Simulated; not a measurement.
## CrB-type ThN

Level of theory: DFT, PBEsol, scalar-relativistic, no spin polarisation; plane waves to 420 eV with PAW datasets, 10×10×8 k-mesh, Gaussian smearing of 0.05 eV. The datasets are the program's generated set soft_2.

```
CELL_PARAMETERS angstrom
1.73079 -5.53528 0.00000
1.73079 5.53528 0.00000
0.00000 0.00000 3.62529
ATOMIC_POSITIONS crystal
Th 0.86213 0.13787 0.25000
Th 0.13787 0.86213 0.75000
N 0.63447 0.36553 0.25000
N 0.36553 0.63447 0.75000
```

This is a trial structure; measured cells of the compound in the Crystallography Open Database are in space group Fm-3m (rock salt).

The cell is relaxed to zero pressure at this level.

The cell has space group Cmcm (read at 0.01 Å). In it the stress is 0.00, -0.02, 0.01, 0.00, 0.00, 0.00 GPa and the largest force component 0.003 eV/Å. Each change below starts from this cell, without further relaxation. Stress is in GPa, positive in compression, in the order xx, yy, zz, yz, xz, xy; energies are counted from the cell above and are free energies with the smearing's entropy, which match forces and stress in a metal.

**Question.** What happens when atom 3 (N) is moved by 0.05 Å along x?

**Answer.** The energy changes by 5.9 meV per cell, and the force on it along the shift is -0.237 eV/Å (−F/u = 4.74 eV/Å²). Stress: 0.10, -0.03, 0.10, 0.00, 0.00, -0.30.
```tsv
atom	Fx (eV/Å)	Fy	Fz
Th1	-0.017	0.006	0.000
Th2	0.277	-0.006	0.000
N3	-0.237	0.004	0.000
N4	-0.023	-0.004	0.000
```
In a harmonic crystal the energy would rise by −½F·u = ½ × 4.74 × 0.05² eV = 5.9 meV, which matches.

**Question.** What stress follows from an engineering strain of -2 % in yy, atoms carried along?

**Answer.** 0.95, 4.05, 1.87, 0.00, 0.00, 0.00 GPa; the energy changes by 16.9 meV per cell.
```
atom  Fx (eV/Å)      Fy     Fz
 Th1      0.000  -0.298  0.000
 Th2      0.000   0.298  0.000
  N3      0.000   0.147  0.000
  N4      0.000  -0.147  0.000
```
The change of the stress over the strain gives a clamped-atom stiffness of about 204 GPa for this component, a secant value that lies under the elastic constant in tension and over it in compression, by several per cent for each per cent of strain.
In a harmonic crystal the energy would rise by V(½Cε² − σ₀ε), with σ₀ the stress of the unstrained cell, = 17.5 meV, close to the run's value; the rest has the sign of the anharmonic part, which a secant stiffness overstates.

Scalar-relativistic only: spin–orbit splittings of the heavy atoms' levels are missing.

Time and hardware: 3 timed runs behind this (PBEsol single point; inputs of 4 atoms) took 3.9 to 18 s of wall time each, on 4 threads of Arm Neoverse V2. Launch command: `dft run input.yaml --threads 4 --pin off --max-ram 4096MiB --backend cpu --events-out ev --progress --plain --runs-dir out`. The hosts were shared with other jobs. The program was a development build.
